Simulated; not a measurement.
Computed with DFT PBE, scalar-relativistic, plane waves, PAW. All cells share a 420 eV cutoff and Γ-centred k meshes spaced about 0.3 Å⁻¹ or finer (0.25 for metals, 2π included). No spin polarisation in the final relaxations.

Energies over the elements count from the elements' standard structures at the same level, with no fitted energy shifts.

A relaxed structure of BaTe has 44.15 Å³/atom, −1.702 eV/atom against the elements, a gap of 1.52 eV on its mesh:

```cif
data_structure
_symmetry_space_group_name_H-M 'P-6m2'
_symmetry_Int_Tables_number 187
_cell_length_a 4.8083
_cell_length_b 4.8083
_cell_length_c 4.4097
_cell_angle_alpha 90.000
_cell_angle_beta 90.000
_cell_angle_gamma 120.000
_cell_volume 88.29
loop_
_atom_site_label
_atom_site_type_symbol
_atom_site_symmetry_multiplicity
_atom_site_Wyckoff_symbol
_atom_site_fract_x
_atom_site_fract_y
_atom_site_fract_z
_atom_site_occupancy
Ba1 Ba 1 a 0.00000 0.00000 0.00000 1
Te1 Te 1 d 0.33333 0.66667 0.50000 1
```

Q: Predict cell, energy and gap of BaS with the same space group and Wyckoff sites.

A: BaS has a = 4.365 Å, c = 3.978 Å: 32.83 Å³/atom, −1.996 eV/atom against the elements, a gap of 2.04 eV on its mesh. The volume per atom changes by -25.6 % and the formation energy by -0.294 eV/atom (from unrounded values). The gap widens by 0.52 eV. Covalent radii: Te 1.38 Å, S 1.05 Å; electronegativities 2.10 and 2.58. The cell follows the size of the atom. Ba has 6 S at 3.21 Å; S is surrounded by 6 Ba at 3.21 Å.

```
Ba S
1.0
     4.36550    0.00000    0.00000
    -2.18275    3.78063    0.00000
     0.00000    0.00000    3.97816
Ba S
1 1
Direct
  0.66667 0.33333 0.00000
  0.00000 0.00000 0.50000
```

The two cells were relaxed from separate starts that ended on the same group and sites; neither need be the stable form of its compound. These runs have no spin–orbit coupling, which can matter for Te. Kohn–Sham gaps at this level usually fall short of measured ones. The missing spin–orbit coupling can work the other way here. The reference forms of S and Te are held partly by dispersion forces, which this level lacks. Cells relaxed within their symmetry can be saddle points.

Timing: 4 of the runs behind this (PBE cell relaxation; inputs of 2 atoms) took 3.2 to 15 s of wall time each, on one thread of Intel Xeon 6975P-C (Granite Rapids) or Intel Xeon Platinum 8259CL (Skylake/Cascade Lake). Launch command: `dft run input.yaml --threads 1 --pin off --max-ram 2560MiB --backend cpu --events-out ev --progress --plain --runs-dir out`. The hosts were shared, and the program was a development build.
